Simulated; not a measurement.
**Relaxing platinum (simple cubic)**

These are results of DFT, revPBE, plane waves (420 eV) with PAW, scalar-relativistic, not measurements. The PAW files were generated under PBE, with cores re-solved for the functional.

k-point mesh 12×12×12, Fermi-Dirac smearing 0.1 eV, no spin polarisation. Cell and atoms relax.

Starting structure:

```
Pt
1.0
     2.53562    0.00000    0.00000
     0.00000    2.53562    0.00000
     0.00000    0.00000    2.53562
Pt
1
Cartesian
  0.0000 0.0000 0.0000
```

Question: What cell does the relaxation end in?

Answer: Pm-3m with a = 2.638 Å; 18.35 Å³ per atom against 16.30 at the start (12.6 %).

Question: How much energy does the relaxation gain?

Answer: 160.5 meV per atom.

Path of the relaxation (the plane waves are chosen anew near the end, which can shift the energy a little):

```tsv
step	E − E(final) (meV/atom)	V (Å³/atom)	P (GPa)	max force (eV/Å)
0	160.55	16.302	28.38	0.000
1	6.67	18.805	-3.95	0.000
2	1.15	18.459	-0.95	0.000
3	0.80	18.360	-0.02	0.000
4	0.00	18.360	-0.06	0.000
5	-0.01	18.354	0.00	0.000
6	0.00	18.354	0.00	0.000
```

The revPBE relaxation behind this needed 4 s (wall time) on 2 threads (processor not recorded). The program was a development build.
